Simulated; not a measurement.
**Calculated with an electronic-structure code: HF3, settings compared**

The command:

```bash
dft run input.yaml --threads 1 --pin off --max-ram 2560MiB --backend cpu --events-out ev --progress --plain --runs-dir out
```

Input:

```yaml
crystal:
  lattice:
    - [2.22552, -4.300817, 0.0]
    - [2.22552, -1.574593, -4.002211]
    - [5.268416, 0.0, 0.0]
  atoms:
    - { symbol: F, position: [0.38, 0.75, 0.75] }
    - { symbol: F, position: [0.12, 0.38, 0.75] }
    - { symbol: F, position: [0.75, 0.12, 0.75] }
    - { symbol: F, position: [0.62, 0.25, 0.25] }
    - { symbol: F, position: [0.88, 0.62, 0.25] }
    - { symbol: F, position: [0.25, 0.88, 0.25] }
    - { symbol: H, position: [0.0, 0.0, 0.0] }
    - { symbol: H, position: [0.5, 0.5, 0.5] }
  symmetry: { tolerance: 0.0003 }
kpoints:
  mp_grid: { grid: [5, 5, 5], shift: [0, 0, 0] }
magnetization:
  spin_polarized: false
scf:
  occupations: { method: fermi_dirac }
hamiltonian:
  pseudopotentials: { kind: paw }
  xc: r2scan
basis:
  ecutwfc: 500
output:
  forces: true
  stress: true
  eigenvalues: true
  write_density: true
  write_potential: true
  elf: true
  volumetric_format: npy
relax:
  max_steps: 40
  cell: {}
```

Origin of the cell: a known structure type with other elements, at an estimated volume, so it need not be a known compound.

The smearing width isn't typed, so it takes its default of 0.1 eV.

Output of this run (shortened):

```
SCF iter   1: F=—  HF=-4868.259372 eV  Δρ=1.10e-2  dr2=5.54e-2  dr2_τ=2.79e-2  defer=21
SCF iter   2: F=—  HF=-4868.336454 eV  Δρ=6.64e-3  dr2=1.18e-2  dr2_τ=9.64e-4  defer=37
SCF iter   3: F=—  HF=-4868.337381 eV  Δρ=1.05e-3  dr2=7.45e-4  dr2_τ=4.61e-5  defer=37
SCF iter   4: F=—  HF=-4868.337642 eV  Δρ=7.25e-4  dr2=1.40e-4  dr2_τ=9.56e-6  defer=37
SCF iter   5: F=—  HF=-4868.337662 eV  Δρ=1.42e-4  dr2=1.31e-5  dr2_τ=6.81e-7  defer=37
SCF iter   6: F=—  HF=-4868.337667 eV  Δρ=6.13e-5  dr2=1.75e-6  dr2_τ=5.50e-8  defer=37
SCF iter   7: F=-4868.337667 eV  HF=-4868.337667 eV  Δρ=1.74e-5  dr2=9.88e-8  dr2_τ=4.90e-9
relax step   1: F+E_penalty+E_count = -4868.337667 eV  Δ(F+E_penalty+E_count) = +0.000e0 eV  max|allowed force component| = 4.710e-1 eV/Å  Δτ_max = 0.0000 Å  P = -13.462 GPa  Ω = 90.684 Å³  ( […]
relax step   2: F+E_penalty+E_count = -4869.520077 eV  Δ(F+E_penalty+E_count) = -1.182e0 eV  max|allowed force component| = 3.936e-1 eV/Å  Δτ_max = 0.0637 Å  P = -11.164 GPa  Ω = 78.179 Å³  e […]
relax step   3: F+E_penalty+E_count = -4870.246038 eV  Δ(F+E_penalty+E_count) = -7.260e-1 eV  max|allowed force component| = 3.321e-1 eV/Å  Δτ_max = 0.0630 Å  P = -4.997 GPa  Ω = 68.520 Å³  e […]
relax step   4: F+E_penalty+E_count = -4870.782288 eV  Δ(F+E_penalty+E_count) = -5.362e-1 eV  max|allowed force component| = 1.908e-1 eV/Å  Δτ_max = 0.0826 Å  P = +2.482 GPa  Ω = 63.049 Å³  e […]
relax step   5: F+E_penalty+E_count = -4870.908201 eV  Δ(F+E_penalty+E_count) = -1.259e-1 eV  max|allowed force component| = 2.707e-2 eV/Å  Δτ_max = 0.0783 Å  P = +5.543 GPa  Ω = 63.177 Å³  e […]
[… 2 lines left out …]
relax step   8: F+E_penalty+E_count = -4871.009435 eV  Δ(F+E_penalty+E_count) = -2.864e-4 eV  max|allowed force component| = 7.559e-3 eV/Å  Δτ_max = 0.0164 Å  P = -0.216 GPa  Ω = 69.645 Å³  e […]
relax step   9: F+E_penalty+E_count = -4871.009873 eV  Δ(F+E_penalty+E_count) = -4.380e-4 eV  max|allowed force component| = 8.616e-4 eV/Å  Δτ_max = 0.0204 Å  P = -0.010 GPa  Ω = 69.656 Å³  e […]
relax step  10: F+E_penalty+E_count = -4870.976309 eV  Δ(F+E_penalty+E_count) = +3.356e-2 eV  max|allowed force component| = 4.435e-4 eV/Å  Δτ_max = 0.0000 Å  P = +0.097 GPa  Ω = 69.656 Å³  stress off target by 1.17e-1 GPa […]
relax step  11: F+E_penalty+E_count = -4870.976194 eV  Δ(F+E_penalty+E_count) = +1.150e-4 eV  max|allowed force component| = 9.030e-5 eV/Å  Δτ_max = 0.0024 Å  P = +0.003 GPa  Ω = 69.748 Å³  e […]
relax step  12: F+E_penalty+E_count = -4870.976345 eV  Δ(F+E_penalty+E_count) = -1.516e-4 eV  max|allowed force component| = 5.141e-5 eV/Å  Δτ_max = 0.0000 Å  P = +0.001 GPa  Ω = 69.748 Å³  stress off target by 1.77e-3 GPa […]
SCF 12 converged in 3 iterations: F = -4870.976345 eV  dr2 = 6.70e-11
basis re-selected at this cell: Δ(F+E_penalty+E_count) = -1.516e-4 eV, ΔP = -0.002 GPa vs the last step (what re-selecting the basis moved, of the pressure what is left beyond the Pulay corre […]
SCF converged after 3 iterations
Free energy (F): -4870.976345 eV
Harris-Foulkes:  -4870.976345 eV  (|F-HF|=3.09e-11)
Internal energy: -4870.734892 eV  (E = F + TS)
E sigma→0 (E₀):  -4870.855618 eV
Entropy (-TS):   -0.241454 eV (-30.182 meV/atom)
Fermi energy:    -0.981502 eV
--- Per-component energies (eV) ---
  E_band       = -392.891066
  E_kinetic    = 1240.502491
  E_local      = -3481.581381  (includes V_loc(G=0)·N_el)
  E_nonlocal   = 440.328838
  E_hartree    = 1232.356556
  E_xc         = -480.272765
  E_vxc        = -704.540066  (∫ρ·V_xc dr)
  E_paw        = -1208.919806  (= ΣΔE_a)
  E_vpaw       = -403.951257  (= ΣTr[D̂ρ^β])
  E_aug_tail   = 0.005894  (compensation charges beyond the density's cutoff)
  E_vtau       = 51.630825  (kinetic-family band-sum trace: ∫τ·v_τ [+ j·A + Jᵃ·Aᵃ] dr)
  E_ewald      = -2612.966370
  E_core_change = -0.188349  (= ΣΔE_core)
  E_smearing   = -0.241454  (= −TS)
  Σ components = -4870.976345   (vs F -4870.976345, Δ=0.00e0)
--- Forces (eV/Å), atoms counted from 1 ---
  atom   1  F     -0.000027     0.000051     0.000000
  atom   2  F      0.000000    -0.000033     0.000048
  atom   3  F      0.000027    -0.000019    -0.000048
  atom   4  F      0.000027    -0.000051    -0.000000
  atom   5  F     -0.000000     0.000033    -0.000048
  atom   6  F     -0.000027     0.000019     0.000048
  atom   7  H      0.000000     0.000000     0.000000
  atom   8  H      0.000000     0.000000    -0.000000
  max |Σ_I F_I| component: 1.73e-18 eV/Å
--- Stress (GPa, compression-positive) ---
       -0.000812      -0.001270      -0.000865
       -0.001270       0.000985      -0.000448
       -0.000865      -0.000448       0.001337
  P = ⅓ Tr σ = 0.0005 GPa (0.005 kbar)
--- Relaxed structure (10 steps of the walk, 10 accepted, 2 SCFs on fresh bases) ---
  F+E_penalty+E_count = -4870.976345 eV   max|allowed force component| = 5.141e-5 eV/Å   (the final SCF, on the basis selected at the relaxed cell)
  cell:  # Å, volume = 69.7483 Å³
    - [1.940010, -3.749066, -2.902e-7]
    - [1.940010, -1.372589, -3.488767]
    - [5.124180, 0.275107, 0.187397]
  atoms:
    - { symbol: F, position: [0.272036, 0.75, 0.750000] }
    - { symbol: F, position: [0.227964, 0.272036, 0.750000] }
    - { symbol: F, position: [0.75, 0.227964, 0.750000] }
    - { symbol: F, position: [0.727964, 0.250000, 0.250000] }
    - { symbol: F, position: [0.772036, 0.727964, 0.250000] }
    - { symbol: F, position: [0.250000, 0.772036, 0.250000] }
    - { symbol: H, position: [6.243e-19, -7.585e-19, 1.441e-19] }
    - { symbol: H, position: [0.500000, 0.5, 0.500000] }
```

The same input was run again with these changes:

1. `relax.f_tol` default → 0.02; `relax.max_displacement` default → 0.3
2. `scf.lower_state_search` default → standard
3. `scf.eigensolver.kind` default → davidson; `basis.precision` default → f64; `basis.xc_grid` default → 4
4. `scf.convergence.dr2_threshold` default → 1.0e-14; `scf.max_iter` default → 60

| run | end | SCF iterations | volume (Å³/atom) | max force component (eV/Å) | gap on mesh (eV) | moment (μB) | ΔE(σ→0) (meV/atom) |
| --- | --- | --- | --- | --- | --- | --- | --- |
| base | converged | 62 | 8.72 | 0.000 | none | – | 0 |
| 1 | converged | 67 | 8.72 | 0.000 | none | – | 0.00 |
| 2 | converged | 68 | 8.72 | 0.000 | none | – | 0.00 |
| 3 | converged | 64 | 8.72 | 0.000 | none | – | 0.00 |
| 4 | converged | 116 | 8.72 | 0.000 | none | – | 0.00 |

Energies are compared only where functional, datasets, charge and starting cell are the same.

Caveats of the base run: no spin, though holes on the anions or broken bonds may carry moments; the k mesh is coarse if the cell is a metal; the relaxation held the start's symmetry, so the end may be a saddle point.

Run 2: the end state was compared with a single point and may differ.

Time of the base run: 39 s of wall time on 1 CPU thread(s) of a shared host, from the program's own first density.
